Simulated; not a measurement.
Two free-standing sheets computed with an electronic-structure code: MgF2 (2H monolayer, relaxed with r2SCAN, a = 2.937 Å); TiSi2N4 (MoSi2N4-type monolayer, relaxed with r2SCAN, a = 2.933 Å). These are one-electron levels of isolated sheets against the vacuum level; interface dipoles and quasiparticle corrections are left out. All cells are spin-unpolarised, without nuclear motion, and some may be hypothetical.

| level | MgF2 valence top (eV) | MgF2 conduction bottom (eV) | TiSi2N4 valence top (eV) | TiSi2N4 conduction bottom (eV) |
| --- | --- | --- | --- | --- |
| PBE | -9.95 | -3.89 | -5.89 | -5.27 |
| r2SCAN | -10.49 | -3.54 | -6.18 | -5.25 |
| HSE06 | -11.65 | -3.37 | -6.69 | -5.07 |
| PBE0 | -12.07 | -3.02 | -7.06 | -4.73 |

**Question.** Work out the band offsets of the pair with HSE06.

**Answer.** Valence offset: -6.69 − (-11.65) = 4.96 eV, with TiSi2N4 on top. Conduction offset: |-3.37 − (-5.07)| = 1.70 eV, with TiSi2N4 lower.

**Question.** Which type of alignment is that, and where do carriers collect?

**Answer.** Type I: both edges of TiSi2N4 lie inside the gap of MgF2, so electrons and holes collect in TiSi2N4. All levels in the table give this type.

**Question.** What is the lattice mismatch?

**Answer.** (2.933 − 2.937)/2.937 = -0.1 %, small enough for a commensurate stack with little strain.

**Question.** Do the edges of TiSi2N4 straddle the water redox levels at pH 0, −4.44 and −5.67 eV?

**Answer.** The conduction bottom, -5.07 eV, lies 0.63 eV below H⁺/H₂, and the valence top, -6.69 eV, 1.02 eV below O₂/H₂O: no.

The meshes of the hybrids are coarse, so their gaps aren't converged to the digits shown.

Time and hardware: 12 timed runs behind this (inputs of 3 to 7 atoms) took 5.3 s to 4.1 min of wall time each (median 43 s), on 2 to 4 threads of AMD EPYC 7R13 (Zen 3) or Intel Xeon at 2.5 GHz (Skylake/Cascade Lake), plus one NVIDIA H100 GPU for 4 of the runs. The hosts were shared, so the times are rough. The program was a development build.
